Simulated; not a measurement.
## Two states of MnSeS

```yaml
crystal:
  lattice:
    - [0.05981, 3.11549, 3.27354]
    - [3.14983, 0.05364, 3.27971]
    - [3.18229, 3.15412, 0.02118]
  atoms:
    - { symbol: S, position: [0.42648, 0.54140, 0.53183] }
    - { symbol: Mn, position: [0.00307, 0.98227, 0.03327] }
    - { symbol: Se, position: [0.31113, 0.21305, 0.27193] }
```

Method: PBE, with U_eff = 6.64 eV on Mn d, V = 0.86 eV between Mn d and S p within 3.452 Å (all-electron-ortho-atomic projectors); PAW, plane waves to 420 eV, 5×5×5 (shifted by 0, 0.5, 0.5 steps) mesh, fermi-dirac occupations (width 0.1 eV), atoms fixed.

State A: Mn2 up (collinear spin). State B: no moments (no spin polarisation).

Question: Compare the two self-consistent states.

Answer: State A is lower by 1547.9 meV an atom at zero smearing; in free energy at this smearing B lies +1543.7 meV an atom from A.

```csv
state,free energy (meV/atom),largest moment in a small sphere (μB),net moment (μB/cell),gap on mesh (eV),pressure (GPa),largest force (eV/Å)
A,0.0,4.48,4.71,metal,6.6,1.25
B,1543.7,0.00,0.00,metal,1.7,1.45
```

Origin: a cell with a point defect, so it need not be a known compound. Caveats: another magnetic order, which this cell may not hold, can open a gap; the k mesh is coarse if the cell is a metal; odd electron count without spin polarisation, so a magnetic state may lie lower.

Of two timed runs behind this (inputs of 3 atoms), the shorter took 56 s of wall time and the longer 2.8 min, on one thread (processor not recorded). The program was a development build.
